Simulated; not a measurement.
## Band structure of GeBr₂

```
Ge Br
1.0
     4.07077    0.00000    0.00000
    -2.03538    3.52539    0.00000
     0.00000    0.00000    7.28192
Ge Br
1 2
Direct
  0.00000 0.00000 0.00000
  0.33333 0.66667 0.22050
  0.66667 0.33333 0.77950
```

Atom numbers follow the list: Ge1, Br2, Br3.

The structure comes from a relaxation in the same program, started in the CdI2 type, and has space group P-3m1. Whether it is a known phase or the ground state wasn't checked.

Theory: DFT, PBE, all-electron LAPW, scalar-relativistic.

Numerical set-up: a Γ-centred 12×12×7 k mesh, Fermi–Dirac smearing of 0.05 eV, basis error target 0.5 meV/atom, no spin polarisation.

Points in fractions of the reciprocal vectors of this cell: Γ (0, 0, 0), M (0.5, 0, 0), K (0.333, 0.333, 0), A (0, 0, 0.5), L (0.5, 0, 0.5), H (0.333, 0.333, 0.5). The path joins them by straight lines in the order Γ–M–K–Γ–A–L–H–A–L; legs that retrace an earlier one aren't tabulated. Energies are in eV from the top of the valence band.

Task: Metal or insulator at this level of theory?

Result: An insulator or semiconductor: gap 2.27 eV, indirect from the line H (0.333, 0.333, 0.5)–A (0, 0, 0.5) to A (0, 0, 0.5).

Task: Tabulate bands 32 to 39, counted from the lowest band of the run, along the path.

Result: 
```tsv
k (1/Å)	point	band 32	band 33	band 34	band 35	band 36	band 37	band 38	band 39
0.00	Γ	-1.35	-1.30	-1.23	-1.23	-0.75	2.39	3.54	3.54
0.22		-1.63	-1.61	-1.28	-1.13	-0.23	2.82	3.41	3.69
0.45		-2.19	-2.02	-1.29	-1.15	-0.12	3.02	4.00	4.05
0.67		-2.45	-2.31	-1.37	-1.23	-0.44	3.19	4.20	4.61
0.89	M	-2.46	-2.41	-1.45	-1.27	-0.60	3.24	4.26	4.79
1.02		-2.57	-2.48	-1.45	-1.37	-0.48	3.43	4.24	4.78
1.15		-2.88	-2.56	-1.56	-1.46	-0.27	3.86	4.22	4.75
1.28		-3.14	-2.74	-1.63	-1.49	-0.16	4.24	4.27	4.72
1.41	K	-3.25	-2.89	-1.57	-1.57	-0.14	4.34	4.34	4.73
1.66		-3.11	-2.43	-1.77	-1.32	-0.11	4.05	4.21	4.54
1.92		-2.79	-1.83	-1.59	-1.19	-0.03	3.60	3.65	4.24
2.18		-1.98	-1.41	-1.29	-1.21	-0.16	2.96	3.33	3.77
2.43	Γ	-1.35	-1.30	-1.23	-1.23	-0.75	2.39	3.54	3.54
2.54		-1.35	-1.35	-1.23	-1.23	-0.66	2.37	3.53	3.53
2.65		-1.36	-1.36	-1.22	-1.22	-0.49	2.33	3.52	3.52
2.76		-1.36	-1.36	-1.21	-1.21	-0.36	2.28	3.52	3.52
2.87	A	-1.36	-1.36	-1.21	-1.21	-0.32	2.27	3.51	3.51
3.09		-1.68	-1.62	-1.53	-1.14	-0.07	2.74	3.58	3.68
3.31		-2.04	-2.00	-1.56	-1.18	-0.14	3.17	4.02	4.18
3.53		-2.28	-2.27	-1.45	-1.27	-0.51	3.36	4.27	4.44
3.76	L	-2.39	-2.30	-1.41	-1.31	-0.70	3.41	4.34	4.41
3.89		-2.58	-2.36	-1.38	-1.37	-0.54	3.55	4.26	4.43
4.01		-2.94	-2.53	-1.45	-1.35	-0.26	3.85	4.09	4.48
4.14		-3.22	-2.79	-1.45	-1.35	-0.07	3.99	4.03	4.59
4.27	H	-3.34	-2.94	-1.39	-1.39	-0.02	4.01	4.01	4.66
4.53		-3.13	-2.49	-1.56	-1.29	-0.06	3.79	4.17	4.48
4.79		-2.66	-1.91	-1.49	-1.36	-0.03	3.48	3.97	4.25
5.04		-2.00	-1.67	-1.35	-1.24	-0.03	2.87	3.57	3.77
5.30	A	-1.36	-1.36	-1.21	-1.21	-0.32	2.27	3.51	3.51
```

Run time: the run behind this (3 atoms in its input) took 1.8 min of wall time on one thread (processor not recorded). Launch command: `dft run input.yaml --threads 1 --pin off --max-ram 3072MiB --backend cpu --events-out ev --progress --plain --runs-dir out`. The program was a development build.
